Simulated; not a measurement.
Relaxed sheet of ZnO (a trial structure of the honeycomb type):

```
Zn O
1.0
     3.27074    0.00000    0.00000
    -1.63537    2.83254    0.00000
     0.00000    0.00000   28.00000
Zn O
1 1
Direct
  0.33333 0.66667 0.50000
  0.66667 0.33333 0.50000
```

Theory: DFT PBE+D3(BJ), scalar-relativistic, plane waves, PAW. Plane waves to 420 eV, a k mesh through Γ of 9×9×1 on the computed 2-atom cell and Gaussian smearing (0.02 eV); no spin polarisation. The sheet is isolated along c (Coulomb cut-off).

Atoms relax at each strain; stress is positive in compression. Unstrained: gap 1.66 eV, thickness 0.000 Å.

Q: Which strain in the plane gives ΔE (meV/cell) = 31.6, σxx (N/m) = -2.60, σyy (N/m) = -2.60?

A: Biaxial strain of +2 %. Stress that grows in proportion gives ΔE = ½σεA, with A = 9.26 Å² unstrained and both stresses added, so ε is about +2.1 %; negative stress means stretching. The gap is then 1.64 eV.

An odd mesh misses points on the zone edge, so a gap read on it can be too wide.

Cost: 6 of the runs behind this (inputs of 2 atoms) needed 8.3 to 59 s of wall time each (median 9.1 s), on one thread of Intel Xeon at 2.5 GHz (Skylake/Cascade Lake), where recorded. Some hosts were shared, and the program was a development build.
